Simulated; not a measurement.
Level of theory: DFT PBE, scalar-relativistic, plane waves, PAW. Settings: cutoff 420 eV, Γ-centred meshes spaced at most about 0.3 Å⁻¹ (2π included), Gaussian smearing. No spin polarisation.

All energies are static (0 K, no zero-point motion).

Two relaxed structures of MgSn2N2:

A.

```xyz
5
Lattice="1.6275 0.9396 9.6962 -1.6275 0.9396 9.6962 0.0000 -1.8793 9.6962" Properties=species:S:1:pos:R:3 pbc="T T T"
Mg    0.0000    0.0000    0.0000
Sn    0.0000    0.0000   22.0156
Sn    0.0000    0.0000    7.0729
N     0.0000    0.0000   11.0173
N     0.0000    0.0000   18.0712
```

B.

```xyz
5
Lattice="3.2568 0.0000 0.0000 -1.6284 2.8205 0.0000 0.0000 0.0000 9.1201" Properties=species:S:1:pos:R:3 pbc="T T T"
Mg    0.0000    0.0000    0.0000
Sn    1.6284    0.9402    2.6232
Sn    0.0000    1.8803    6.4969
N     0.0000    1.8803    1.3210
N     1.6284    0.9402    7.7990
```

Question: Which form is favoured at zero pressure, and by what margin per atom?

Answer: B is lower, by 4 meV/atom. A has space group R-3m (No. 166), 17.8 Å³/atom and a gap of 0.87 eV on its mesh; B has space group P-3m1 (No. 164), 16.8 Å³/atom and a gap of 0.89 eV. In A, around Mg lie 6 N at 2.30 Å; Sn has 3 N at 2.29 Å; N has 3 Sn at 2.29 Å and 3 Mg at 2.30 Å. In B, Mg is surrounded by 6 N at 2.30 Å; Sn is surrounded by 3 N at 2.29 Å; N has 3 Sn at 2.29 Å and 3 Mg at 2.30 Å. Both come from invented guesses.

No dispersion correction is applied, so the spacing and binding between layers, chains or molecules are poorly described (R-3m, P-3m1), and this can change margins and order among such cells. Kohn–Sham gaps at this level usually fall short of measured ones. Cells relaxed within their symmetry can be saddle points.
